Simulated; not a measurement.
**Charge transition levels of Li started in the widest void in rocksalt LiF**

Supercell of 65 atoms (a = 8.015 Å, b = 8.015 Å, c = 8.015 Å, α = 90.00°, β = 90.00°, γ = 90.00°), the single k point (¼, ¼, ¼) without its symmetry partners, the program with PAW and plane waves, without spin–orbit coupling. Each charge state was relaxed with PBEsol; other functionals are single points on PBEsol atoms; where several starts ran, each row takes the lowest. The valence top and gap of the host come from its small cell on a dense mesh, with the band extrema sought between the mesh points, lined up by the mean potential. Energies hold the monopole and alignment terms (assumed dielectric constant 9.0) and put the Fermi level at the host's valence top.

PBEsol (host gap 9.05 eV):

| charge | energy less that of q = +1 (eV) | moment (μB) | nearest atoms to the placed atom or the middle of the vacant sites (Å) |
| --- | --- | --- | --- |
| +1 | 0.000 | 0 (no spin) | F 1.73, F 1.74, F 1.74, F 1.74, Li 2.13, Li 2.13 |
| 0 | 8.634 | 1.0 | F 1.76, F 1.77, F 1.77, Li 2.17, Li 2.22, Li 2.27 |
| −1 | 17.136 | 0 (no spin) | F 1.87, F 1.87, F 1.95, Li 2.23, F 2.35, F 2.35 |

Where do the PBEsol transition levels lie? A level (q/q′) is [E(q′) − E(q)]/(q − q′).

Among the charges computed, from the valence top: (+1/−1) at 8.57 eV. The state 0 is never the lowest among those computed.

With a host gap of 11.54 eV, estimate where HSE06 puts the levels of the charges +1, 0, −1.

Among the charges computed, from the valence top: (+1/−1) at 10.33 eV. The state 0 is never the lowest among those computed.

HSE06 (host gap 11.54 eV):

| charge | energy less that of q = +1 (eV) | moment (μB) | nearest atoms to the placed atom or the middle of the vacant sites (Å) |
| --- | --- | --- | --- |
| +1 | 0.000 | 0 (no spin) | F 1.73, F 1.74, F 1.74, F 1.74, Li 2.13, Li 2.13 |
| 0 | 10.479 | 1.0 | F 1.76, F 1.77, F 1.77, Li 2.17, Li 2.22, Li 2.27 |
| −1 | 20.651 | 0 (no spin) | F 1.87, F 1.87, F 1.95, Li 2.23, F 2.35, F 2.35 |

By HSE06 the formation energies against the elements at the valence top are -5.67 eV (q = +1), 4.81 eV (q = 0), 14.98 eV (q = −1). Which of these states is stable with the Fermi level 2.88 eV above the valence top?

E(q) + q·E_F gives -2.79 eV (q = +1), 4.81 eV (q = 0), 12.10 eV (q = −1), so q = +1 (charges beyond the list could lie lower).

Each state relaxed from few starts and may have missed a lower structure; the structure can change with the charge, also beyond the atoms listed.

The interstitial behaves as a donor: Li gives up its 2s electron and remains as a closed-shell ion, held by the electrostatic attraction of nearby fluoride despite the tight Li–F contacts. Both functionals put the (+1/−1) level high in the gap, so the positive state prevails over most of it. The neutral state is skipped because binding a second electron, together with the accompanying relaxation, outweighs the repulsion within the pair. The clear rearrangement of neighbours at q = −1 fits this negative-U behaviour, and suggests electrons trapped in a cation-derived state rather than a simple Li⁻ ion. The margin against the neutral state is small, however, particularly in PBEsol, and so less secure than the donor character.

The negative formation energy at a Fermi level of 2.88 eV doesn't imply abundant interstitials in real LiF. It means that this Fermi level can't be sustained in equilibrium with Li metal, since donor formation would push it upwards until compensation set in.

Wall time of the runs: PBEsol single point (5 runs), 0.3 to 11 s each on 7 to 8 threads, plus one NVIDIA GB300 GPU for one of the runs; HSE06 single point (8 runs), 4.6 s to 3.7 min each on 7 to 8 threads, plus one NVIDIA GB300 GPU for 2 of the runs; PBEsol relaxation (3 runs, 65 atoms), 4 s to 2.1 min each on 7 to 8 threads, plus one NVIDIA GB300 GPU for one of the runs. They ran on 7 to 8 threads of Arm Neoverse V2 (where recorded), plus one NVIDIA GB300 GPU for 4 of the runs. Launch command of the longest: `dft run in.yaml --threads 7 --pin off --max-ram 13300MiB --runs-dir r --events-out ev --progress --plain`. This isn't a like-for-like benchmark. Some machines were shared, so the times are rough. The program was a development build.
